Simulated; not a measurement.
Theory: DFT PBE, scalar-relativistic, plane waves, PAW. Cutoff 420 eV, Γ-centred meshes of about 0.25 Å⁻¹ or finer for metals and 0.3 Å⁻¹ for insulators (2π included), Gaussian smearing. No spin polarisation.

Temperature and zero-point effects are left out.

Two forms of Si6Ru were relaxed alike.

A.

```xyz
7
Lattice="0.0000 5.2299 2.7457 3.6272 0.0000 2.7457 3.6272 5.2299 0.0000" Properties=species:S:1:pos:R:3 pbc="T T T"
Si    2.2991    1.3196    1.7899
Si    1.3281    3.9104    1.7899
Si    4.9552    6.5495    4.5355
Si    5.9263    9.1403    4.5355
Si    3.6272    6.9445    2.4848
Si    3.6272    3.5154    2.4848
Ru    3.6272    5.2299    0.7067
```

B.

```xyz
7
Lattice="3.8014 0.0000 0.0000 0.0000 3.8014 0.0000 0.0000 0.0000 7.7724" Properties=species:S:1:pos:R:3 pbc="T T T"
Si    0.0000    1.9007    3.8862
Si    1.9007    0.0000    3.8862
Si    0.0000    1.9007    6.2819
Si    1.9007    0.0000    6.2819
Si    0.0000    1.9007    1.4905
Si    1.9007    0.0000    1.4905
Ru    0.0000    0.0000    0.0000
```

**Question.** Which is lower in energy, and by how much?

**Answer.** B is lower, by 52 meV/atom. A has space group Fmm2 (No. 42), 14.9 Å³/atom and no gap on its mesh; B has space group P4/mmm (No. 123), 16.0 Å³/atom and no gap. Counting Si atoms around Ru (those within 1.25 times the shortest such distance or 1.15 times the sum of covalent radii; a plus sign parts nearer from farther groups), A has Ru 6+4 and B has Ru 8. A holds Si–Si nets (shortest 2.43 Å); B holds Si–Si units of three or more atoms (shortest 2.40 Å). The lower one is the more open, so pressure narrows the difference. Even the lower one lies +0.08 eV/atom against the reference forms of the elements (uncorrected), so neither is stable at this level. In A, Si on a site of symmetry 1 has 2 Si at 2.43–2.47 Å, 1 Ru at 2.50 Å, 6 Si at 2.64–2.91 Å and 1 Ru at 2.86 Å; Si on a site of symmetry m has 4 Si at 2.43–2.47 Å, 1 Ru at 2.47 Å and 2 Si at 2.66 Å; Ru has 6 Si at 2.47–2.50 Å and 4 Si at 2.86 Å. In B, Si on a site of symmetry mmm has 2 Si at 2.40 Å and 4 Si at 2.69 Å; Si on a site of symmetry 2mm has 1 Si at 2.40 Å, 2 Ru at 2.42 Å, 4 Si at 2.69 Å and 1 Si at 2.98 Å; around Ru lie 8 Si at 2.42 Å. Both come from trial cells of a structure search, whose lowest cell (Pmm2, 16.5 Å³/atom) lies 93 meV/atom below the lower of the two.

Trial moments fell under 0.15 μB along the way in Fmm2 and P4/mmm; another start might hold them. With atoms moved at random, B (by 87 meV/atom) fell into a lower structure. A had no clear such test and can be a saddle point. Some structure types and database cells were kept out of the candidates from the start, so a known form may be missing.

Wall-clock times, where recorded: PBE single point (2 runs, 7 atoms), 9.4 to 23 s each on one thread; PBE cell relaxation (3 runs, 7 to 14 atoms), 55 s to 3.7 min each on 1 to 4 threads. They ran on AMD EPYC 7R43 (Zen 3). Launch command of the longest: `dft run input.yaml --threads 1 --pin off --max-ram 2560MiB --backend cpu --events-out ev --progress --plain --runs-dir out`. The times give a sense of scale, and aren't a controlled comparison. The hosts were shared, and the program was a development build.
